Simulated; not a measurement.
Input

```yaml
crystal:
  lattice:
    - [2.9382276328, 0.0, 0.0]
    - [-1.4691138164, 2.5445797721, 0.0]
    - [0.0, 0.0, 10.0568000553]
  atoms:
    - { symbol: Ta, position: [0.0, 1.0, 1.0] }
    - { symbol: Ta, position: [0.0, 1.0, 0.5] }
    - { symbol: Ta, position: [0.3333333333, 0.6666666667, 0.25] }
    - { symbol: Ta, position: [0.6666666667, 0.3333333333, 0.75] }
hamiltonian:
  xc: pbe
  pseudopotentials:
    kind: paw
    paw:
      Ta: "pseudopotentials/Ta.paw"
basis:
  ecutwfc: 420
  fft_grid_basis: typed
kpoints:
  mp_grid: { grid: [16, 16, 4], shift: [0, 0, 0] }
magnetization:
  spin_polarized: false
scf:
  occupations: { method: fermi_dirac, width: 0.1 }
```

Output

```
Engine: dft, x86_64-unknown-linux-gnu
Pseudopotentials: kind: paw
Pseudopotential: Ta, paw, valence charge 13, recommended cutoff 420 eV (normal) 
Functional definition: PBE
  parameter kappa = 0.804
  parameter beta = 0.06672455060314922
  exchange = pbe_x(kappa = kappa, mu = beta*pi^2/3)
  correlation = pbe_c(beta = beta)
Crystal: 4 atoms, lattice volume = 75.190 Å³
Basis set: ecut = 420 eV, 1437 PW (Γ)
Bands: 32, of which v1, the nominal top of the filled ones, is band 26 counted from 1 (25 counted from 0)
Symmetry: 24 space group operations
Space group: P63/mmc (ITA 194), of the structure as read, at distance tolerance 4.2e-5 Å
k-points: 90 of 1024
Non-local potential: Ta, projectors of the file, l = 0: 3, l = 1: 2, l = 2: 2, l = 3: 1
PAW form: soft (Blöchl's): semilocal exchange-correlation on the pseudo side does not see the compensation charge
PAW one-centre angular grid: Ta, 590 points (default); XC on 64 Gauss nodes
Initial density: superposition of atomic densities (neutral atoms: chi_scale 0, normalization atom), corrected by the library's trained network
Initial wavefunctions: pseudopotential atomic-orbital guess
Functional: x = pbe(κ = 0.804, μ = 0.2195149727645171), c = pbe(β = 0.06672455060314922)
SCF iter   1: F=—  HF=-39728.073202 eV  |F-HF|=—  |Δ(HF+E_count)|=         —  Δρ=5.33e-3  dr2=5.58e-2  ethr=1.77e-3  ⟨swp⟩=4.2  Hψ=11331  notcnv=0
SCF iter   2: F=—  HF=-39728.069069 eV  |F-HF|=—  |Δ(HF+E_count)|=   4.13e-3  Δρ=2.87e-3  dr2=1.26e-2  ethr=1.07e-4  ⟨swp⟩=1.0  Hψ=3600  notcnv=0
SCF iter   3: F=—  HF=-39728.068091 eV  |F-HF|=—  |Δ(HF+E_count)|=   9.78e-4  Δρ=4.67e-4  dr2=1.33e-4  ethr=2.43e-5  ⟨swp⟩=1.4  Hψ=2934  notcnv=0
SCF iter   4: F=—  HF=-39728.068065 eV  |F-HF|=—  |Δ(HF+E_count)|=   2.63e-5  Δρ=7.16e-5  dr2=3.57e-6  ethr=2.55e-7  ⟨swp⟩=2.0  Hψ=3719  notcnv=0
SCF iter   5: F=—  HF=-39728.068067 eV  |F-HF|=—  |Δ(HF+E_count)|=   2.14e-6  Δρ=1.52e-5  dr2=1.09e-7  ethr=6.87e-9  ⟨swp⟩=2.1  Hψ=3786  notcnv=0
SCF iter   6: F=-39728.068067 eV  HF=-39728.068067 eV  |F-HF|=5.46e-10  |Δ(HF+E_count)|=   1.46e-8  Δρ=2.69e-6  dr2=4.20e-9  ethr=1.92e-10  ⟨swp⟩=2.0  Hψ=5570  notcnv=0
SCF 1 converged in 6 iterations: F = -39728.068067 eV  dr2 = 4.20e-9
SCF converged after 6 iterations
Free energy (F): -39728.068067 eV
Harris-Foulkes:  -39728.068067 eV  (|F-HF|=5.46e-10)
Internal energy: -39727.914459 eV  (E = F + TS)
E sigma→0 (E₀):  -39727.991263 eV
Entropy (-TS):   -0.153608 eV (-38.402 meV/atom)
Fermi energy:    18.158963 eV
--- Per-component energies (eV) ---
  E_band       = -459.858151
  E_kinetic    = 1459.779486
  E_local      = -2291.542933  (includes V_loc(G=0)·N_el)
  E_nonlocal   = 57.288412
  E_hartree    = 789.518241
  E_xc         = -872.250992
  E_vxc        = -814.029529  (∫ρ·V_xc dr)
  E_paw        = -33585.485489  (= ΣΔE_a)
  E_vpaw       = -450.389093  (= ΣTr[D̂ρ^β])
  E_aug_tail   = 0.000631  (compensation charges beyond the density's cutoff)
  E_ewald      = -5285.221815
  E_smearing   = -0.153608  (= −TS)
  E_closure    = 0.000000  (closes the sum)
  Σ components = -39728.068067   (vs F -39728.068067, Δ=0.00e0)
```

Command:

```sh
dft run input.yaml --threads 1 --pin off --max-ram 3584MiB --backend cpu --events-out ev --progress --plain --runs-dir out
```

On 1 thread of Intel(R) Xeon(R) Platinum 8259CL CPU @ 2.50GHz (Skylake/Cascade Lake) (shared host) this took about 9.5 s of wall time and 9.6 s of CPU time.
